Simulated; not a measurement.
# CoTe2 (P-3m1): single point with PBEsol+U

Aim: the single point of CoTe2 with PBEsol+U.

Program: an electronic-structure code. These are calculated values, not measurements. Logs are shortened: lines on timing, memory, paths and dates and some standing lists are left out, and cuts for length are marked.

## 1. The cell of the first run

Symmetry: P-3m1, No. 164, trigonal system. Conventional cell: a = 3.849 Å, b = 3.849 Å, c = 6.209 Å, α = 90.00°, β = 90.00°, γ = 120.00°. Co (site symmetry -3m) is surrounded by 6 Te at 2.72 Å. Around Te (site symmetry 3m) lie 3 Co at 2.72 Å.

Measurements of this composition are mostly on another form, of space group No. 58.

## 2. Single point, PBEsol+U, collinear spin, antiferromagnetic start (another cell of the same crystal, with 6 atoms)

Input file input.yaml:

```yaml
crystal:
  lattice:
    - [3.8490625, 0.0, 0.0]
    - [-1.92453125, 3.33338591, 0.0]
    - [0.0, 0.0, 12.41867336]
  atoms:
    - { symbol: Co, position: [0.0, 0.0, 0.0], spin: 2.0 }
    - { symbol: Co, position: [0.0, 0.0, 0.5], spin: -2.0 }
    - { symbol: Te, position: [0.3333333333, 0.6666666667, 0.126] }
    - { symbol: Te, position: [0.3333333333, 0.6666666667, 0.626] }
    - { symbol: Te, position: [0.6666666667, 0.3333333333, 0.374] }
    - { symbol: Te, position: [0.6666666667, 0.3333333333, 0.874] }
hamiltonian:
  xc: pbesol
  pseudopotentials: { kind: paw }
  hubbard: { sites: [{ species: Co, l: d, u_eff: 3.0 }] }
magnetization:
  spin_polarized: true
kpoints:
  mp_grid: { grid: [6, 6, 2] }
scf:
  occupations: { method: gaussian, width: 0.05 }
output:
  forces: true
  stress: true
  eigenvalues: true
```

Potentials or basis: built-in PAW.

Command:

```
dft run input.yaml --threads 2 --pin off --max-ram 5632MiB --backend cpu --events-out ev --progress --plain --runs-dir out
```

What it wrote:

```text
Warning: RAYON_NUM_THREADS=2 ignored (pool sized by the plan → 2); use --threads N
Co: projections on atomic orbitals take those of the free atom [Ne] 3s2 3p6 3d7 4s2, of charge +0.00 (hamiltonian.pseudopotentials.projection_atoms); the dataset's partial waves leave at most 1.4e-6 of an orbital's norm unspanned inside its sphere
Te: projections on atomic orbitals take those of the free atom [Kr] 4d10 5s2 5p4, of charge +0.00 (hamiltonian.pseudopotentials.projection_atoms); the dataset's partial waves leave at most 7.8e-6 of an orbital's norm unspanned inside its sphere
Engine: dft, aarch64-unknown-linux-gnu
Pseudopotentials: kind: paw
Pseudopotential: Co, paw, valence charge 17, recommended cutoff 420 eV (normal), Co.paw
Pseudopotential: Te, paw, valence charge 16, recommended cutoff 420 eV (normal), Te.paw
Functional definition: PBEsol
  exchange = pbesol_x
  correlation = pbesol_c
Crystal: 6 atoms, lattice volume = 159.337 Å³
Basis set: ecut = 420 eV, 3101 PW (Γ), exchange–correlation on 54×54×180 points (8 copies of the dense FFT grid, shifted against one another)
Bands: 62, of which v1, the nominal top of the filled ones, is band 49 counted from 1 (48 counted from 0)
Symmetry: 12 space group operations
Space group: P-3m1 (ITA 164), of the structure as read, at distance tolerance 5.4e-5 Å
Magnetic group: BNS 164.90 (UNI 1320), of the structure as read, at distance tolerance 5.4e-5 Å
k-points: 14 of 72
Non-local potential: Co, projectors of the file, l = 0: 3, l = 1: 2, l = 2: 3, l = 3: 1
Non-local potential: Te, projectors of the file, l = 0: 2, l = 1: 2, l = 2: 2, l = 3: 2
PAW form: soft (Blöchl's): semilocal exchange-correlation on the pseudo side does not see the compensation charge
PAW frozen core: Co, regenerated for the run's functional, and the local potential with it (the file was generated under x = pbe(κ = 0.804, μ = 0.2195149727645171), c = pbe(β = 0.06672455060314922))
PAW frozen core: Te, regenerated for the run's functional, and the local potential with it (the file was generated under x = pbe(κ = 0.804, μ = 0.2195149727645171), c = pbe(β = 0.06672455060314922))
PAW one-centre angular grid: Co, 590 points (default); XC on 64 Gauss nodes
PAW one-centre angular grid: Te, 590 points (default); XC on 64 Gauss nodes
Initial density: superposition of atomic densities (chi_scale 0.1, normalization cell)
Starting moments: Σ|m| = 4 μB on 2 of 6 sites
Starting magnetic order: antiferromagnet; a translation exchanges its spin sublattices: spin-degenerate at every k-point
Initial wavefunctions: pseudopotential atomic-orbital guess
Functional: x = pbesol(κ = 0.804, μ = 0.12345679012345678), c = pbesol(β = 0.046)
SCF iter   1: F=—  HF=-37791.975449 eV  |F-HF|=—  |Δ(HF+E_count)|=         —  Δρ=1.19e-1 (↑1.19e-1 ↓1.19e-1)  dr2=7.02e1  dr2_m=6.93e0  M=0.000 μB ∫|m|=1.352 μB  β_m=0.30  ethr=3.10e-3  ⟨swp⟩=6.6  Hψ=3313  notcnv=0  defer=6
preconditioner: auto → Kerker (q_TF=auto, 2.516 Å⁻¹)  [metal: Δε(μ)=0.026 eV  Ē_g=8.783 eV  σ=0.050 eV  W_gap=0.28  n_scr=50 (ndim 8)  ℏωp=19.1 eV  f_vac=0.014  D(μ)=4.44/eV (n_scr^D=38)]
spin=Collinear: Kerker preconditioning applied to the charge; magnetization (m = ρ↑ − ρ↓) channel mixes plain (no charge-response kernel on spin).
SCF iter   2: F=—  HF=-37789.852742 eV  |F-HF|=—  |Δ(HF+E_count)|=    2.12e0  Δρ=9.34e-2 (↑9.34e-2 ↓9.34e-2)  dr2=3.07e1  dr2_m=8.54e-1  M=0.000 μB ∫|m|=4.107 μB  β_m=1.00  ethr=3.10e-3  ⟨swp⟩=3.1  Hψ=1990  notcnv=0  defer=94
SCF iter   3: F=—  HF=-37787.472828 eV  |F-HF|=—  |Δ(HF+E_count)|=    2.38e0  Δρ=4.86e-2 (↑4.86e-2 ↓4.86e-2)  dr2=6.85e0  dr2_m=2.83e0  M=0.000 μB ∫|m|=2.785 μB  β_m=0.30  ethr=3.10e-3  ⟨swp⟩=3.0  Hψ=1826  notcnv=0  defer=92
SCF iter   4: F=—  HF=-37800.016121 eV  |F-HF|=—  |Δ(HF+E_count)|=    1.25e1  Δρ=1.81e-1 (↑1.81e-1 ↓1.81e-1)  dr2=1.60e2  dr2_m=1.96e1  M=0.000 μB ∫|m|=8.468 μB  β_m=1.00  ethr=3.10e-3  ⟨swp⟩=4.2  Hψ=1908  notcnv=0  defer=93
[... 76 lines left out ...]
k-points: 16 of 72
the translation (0, 0, 0.5) carries every atom to within crystal.symmetry.tolerance of an atom of its element with the starting moment reversed, but both spin channels are solved: the run starts from a saved state that isn't shown to keep it, or this solve from the single point that its walk made first
iter 1 solved again at ethr=5.40e-11 eV; its pass at ethr=1.02e-6 eV (dr2=5.29e-8 eV) is discarded
SCF iter   1: F=—  HF=-37787.903830 eV  |F-HF|=—  |Δ(HF+E_count)|=         —  Δρ=1.85e-6 (↑1.85e-6 ↓1.85e-6)  dr2=2.35e-8  dr2_m=2.01e-9  M=0.000 μB ∫|m|=3.203 μB  ethr=5.40e-11  ⟨swp⟩=1.2  Hψ=19996  notcnv=0
spin=Collinear: Resta preconditioning applied to the charge; magnetization (m = ρ↑ − ρ↓) channel mixes plain (no charge-response kernel on spin).
SCF iter   2: F=—  HF=-37787.938083 eV  |F-HF|=—  |Δ(HF+E_count)|=   3.43e-2  Δρ=9.97e-3 (↑9.97e-3 ↓9.97e-3)  dr2=6.21e-1  dr2_m=6.92e-4  M=0.000 μB ∫|m|=3.200 μB  ethr=1.02e-6  ⟨swp⟩=1.1  Hψ=8336  notcnv=0
preconditioner: auto → Kerker (q_TF=auto, 2.516 Å⁻¹)  [metal: Δε(μ)=0.034 eV  Ē_g=8.280 eV  σ=0.050 eV  W_gap=0.36  n_scr=50 (ndim 8)  ℏωp=19.1 eV  f_vac=0.021  D(μ)=3.40/eV (n_scr^D=24)]
spin=Collinear: Kerker preconditioning applied to the charge; magnetization (m = ρ↑ − ρ↓) channel mixes plain (no charge-response kernel on spin).
SCF iter   3: F=—  HF=-37787.903575 eV  |F-HF|=—  |Δ(HF+E_count)|=   3.45e-2  Δρ=4.96e-4 (↑4.95e-4 ↓4.96e-4)  dr2=5.86e-4  dr2_m=7.57e-5  M=0.000 μB ∫|m|=3.153 μB  ethr=1.02e-6  ⟨swp⟩=1.0  Hψ=5858  notcnv=0
SCF iter   4: F=—  HF=-37787.903830 eV  |F-HF|=—  |Δ(HF+E_count)|=   2.56e-4  Δρ=4.21e-6 (↑4.21e-6 ↓3.24e-6)  dr2=1.56e-7  dr2_m=5.45e-9  M=0.000 μB ∫|m|=3.204 μB  ethr=1.02e-6  ⟨swp⟩=1.0  Hψ=4236  notcnv=0
SCF converged after 26 iterations
Magnetization: 0.0000 μB (49.0000 up, 49.0000 down)
Absolute magnetization: 3.2075 μB (∫|ρ↑−ρ↓|, with the PAW one-centre terms)
Spin contamination: 0.9006 ħ² per cell (⟨S²⟩ above its minimum at these occupations)
Per-site moments (μB) at R_I (Å): [(0.8920449924084186, 1.1211260425110767), (-0.8920449924084186, 1.1211260425110767), (-0.19117543522403124, 1.1211260425110767), (0.19117543522403116, 1.1211260425110767), (0.19117543522403121, 1.121126042511077), (-0.1911754352240312, 1.1211260425110767)]
Free energy (F): -37787.903830 eV
Harris-Foulkes:  -37787.903830 eV  (|F-HF|=1.12e-8)
Internal energy: -37787.900635 eV  (E = F + TS)
E sigma→0 (E₀):  -37787.902233 eV
Entropy (-TS):   -0.003195 eV (-0.533 meV/atom)
Fermi energy:    9.259248 eV
--- Per-component energies (eV) ---
  E_band       = -1771.700855
  E_kinetic    = 1618.272548
  E_local      = -13652.837004  (includes V_loc(G=0)·N_el)
  E_nonlocal   = -302.417813
  E_hartree    = 6955.063719
  E_xc         = -800.567894
  E_vxc        = -814.585751  (∫ρ·V_xc dr)
  E_hubbard    = 3.086989  (on-site DFT+U / exact-exchange correction)
  E_vhub       = -17.646411  (the Hubbard potential's part of the band-sum identity)
  E_paw        = -21314.347884  (= ΣΔE_a)
  E_vpaw       = -2512.598918  (= ΣTr[D̂ρ^β])
  E_aug_tail   = -0.000691  (compensation charges beyond the density's cutoff)
  E_ewald      = -10296.028705
  E_core_change = 1.876099  (= ΣΔE_core)
  E_smearing   = -0.003195  (= −TS)
  E_closure    = 0.000000  (closes the sum)
  Σ components = -37787.903830   (vs F -37787.903830, Δ=0.00e0)
--- Forces (eV/Å), atoms counted from 1 ---
  atom   1  Co    -0.00000000     0.00000000     0.00000000
  atom   2  Co     0.00000000     0.00000000     0.00000000
  atom   3  Te    -0.00000000    -0.00000000    -1.45308997
  atom   4  Te    -0.00000000    -0.00000000    -1.45308997
  atom   5  Te     0.00000000     0.00000000     1.45308997
  atom   6  Te     0.00000000     0.00000000     1.45308997
  max |Σ_I F_I| component: 6.66e-16 eV/Å
--- Stress (GPa, compression-positive) ---
       -9.331544      -0.000000      -0.000000
       -0.000000      -9.331544      -0.000000
       -0.000000      -0.000000     -12.907635
  P = ⅓ Tr σ = -10.5236 GPa (-105.236 kbar)
--- Band table (eV; the first three rows and the last of 28) ---
  k-point 0 ↑: bands = ["-84.6575", "-83.6371", "-48.1944", "-48.0686", "-48.0686", "-47.1712", "-47.0780", "-47.0780", "-27.3695", "-27.3695", "-27.3692", "-27.3692", "-27.3657", "-27.3657", "-27.3656", "-27.3644", "-27.3621", "-27.3621", "-27.3260", "-27.3260", "-27.3259", "-27.3259", "-27.3213", "-27.3213", "-27.3199", "-27.3187", "-27.3176", "-27.3176", "-3.0350", "-2.4865", "-2.1298", "-1.2686", "4.2301", "6.0215", "6.5106", "6.5106", "7.2567", "7.3038", "7.3038", "7.4658", "7.4658", "7.7001", "8.4243", "8.5324", "8.5324", "9.9423", "9.9423", "10.3374", "10.3374", "10.5448", "11.1253", "11.1253", "11.9482", "11.9482", "14.2892", "14.7900", "14.8036", "15.7731", "16.1331", "16.1331", "16.5570", "16.5570"]
  k-point 1 ↑: bands = ["-84.6575", "-83.6371", "-48.1944", "-48.0686", "-48.0686", "-47.1712", "-47.0780", "-47.0780", "-27.3695", "-27.3695", "-27.3692", "-27.3692", "-27.3657", "-27.3657", "-27.3656", "-27.3644", "-27.3621", "-27.3621", "-27.3260", "-27.3260", "-27.3259", "-27.3259", "-27.3213", "-27.3213", "-27.3199", "-27.3186", "-27.3176", "-27.3176", "-2.9325", "-2.7621", "-1.7230", "-1.5220", "4.8884", "4.9396", "6.5108", "6.5108", "7.3038", "7.3038", "7.4619", "7.4651", "7.4651", "7.9233", "8.5315", "8.5315", "9.2891", "9.4992", "9.9992", "9.9992", "10.2460", "10.2460", "11.1907", "11.1907", "11.9141", "11.9141", "14.4351", "14.5403", "15.5640", "15.5755", "16.3099", "16.3099", "16.3588", "16.3588"]
  k-point 2 ↑: bands = ["-84.6575", "-83.6372", "-48.1944", "-48.0689", "-48.0687", "-47.1711", "-47.0783", "-47.0781", "-27.3699", "-27.3693", "-27.3685", "-27.3683", "-27.3664", "-27.3650", "-27.3649", "-27.3633", "-27.3622", "-27.3617", "-27.3263", "-27.3258", "-27.3249", "-27.3247", "-27.3218", "-27.3208", "-27.3194", "-27.3179", "-27.3174", "-27.3173", "-2.7582", "-2.2249", "-1.9205", "-1.1291", "4.5700", "6.0964", "6.1561", "6.5623", "6.7574", "7.0578", "7.2514", "7.5438", "7.5549", "7.6369", "7.8742", "8.2951", "8.3732", "8.7859", "9.4322", "9.6251", "9.6987", "9.7778", "10.3904", "11.0080", "11.4483", "11.7840", "14.5940", "14.8743", "15.8921", "15.9171", "16.4083", "16.5015", "17.0608", "17.1538"]
  k-point 13 ↓: bands = ["-84.6575", "-83.6371", "-48.1943", "-48.0694", "-48.0694", "-47.1711", "-47.0788", "-47.0788", "-27.3705", "-27.3683", "-27.3683", "-27.3668", "-27.3637", "-27.3637", "-27.3635", "-27.3615", "-27.3600", "-27.3600", "-27.3260", "-27.3242", "-27.3242", "-27.3229", "-27.3198", "-27.3195", "-27.3195", "-27.3174", "-27.3146", "-27.3146", "-1.0832", "-1.0832", "-0.8822", "-0.8822", "5.0354", "5.1095", "5.4662", "5.4662", "5.5520", "5.5520", "6.6841", "6.8642", "6.8703", "6.8703", "7.4819", "7.5411", "7.5411", "8.0167", "8.2956", "8.2956", "8.3900", "8.3900", "9.8916", "9.8916", "11.2039", "11.2039", "13.4842", "13.4976", "16.3643", "16.3643", "16.4333", "16.4333", "17.7390", "17.7534"]
Occupation matrices written to <dir>
```

It took 3 min on 2 threads of Arm Neoverse V2, shared host; peak memory 1.1 GiB.

Results:

| Item | Value |
| --- | --- |
| Free energy | -37787.9038 eV |
| Pressure | -10.5 GPa |
| Largest force | 1.453 eV/Å |
| Band gap on the k mesh | none (metal or under the smearing width) |
| Net moment | 0.00 μB per cell |
| Absolute moment | 3.21 μB per cell |
| Site moments | Co +0.89, -0.89; Te -0.19, +0.19 μB |

Forces on the atoms (eV/Å):
```
Co   0.000  0.000  0.000
Co   0.000  0.000  0.000
Te   0.000  0.000 -1.453
Te   0.000  0.000 -1.453
Te   0.000  0.000  1.453
Te   0.000  0.000  1.453
```

Eigenvalues of the final occupation matrices:
```
  site  spin  trace               eigenvalues
site 1     1   4.42  0.77 0.77 0.96 0.96 0.96
site 1     2   3.52  0.32 0.32 0.95 0.96 0.96
site 2     1   3.52  0.32 0.32 0.95 0.96 0.96
site 2     2   4.42  0.77 0.77 0.96 0.96 0.96
```

Caveat: the magnetic or orbital state may not be the lowest; this functional lacks dispersion, which binds the layers, so the pressure and a relaxed spacing across them are unreliable; the PAW data sets come from PBE, with cores solved anew for the run's functional, which leaves a small shift of forces and pressure; the U is typed as a test and isn't derived for this compound; forces of over 1 eV/Å show positions far from the minimum, so gaps and moduli don't describe the material at rest. The state reached can hang on the start; a lower one may exist.
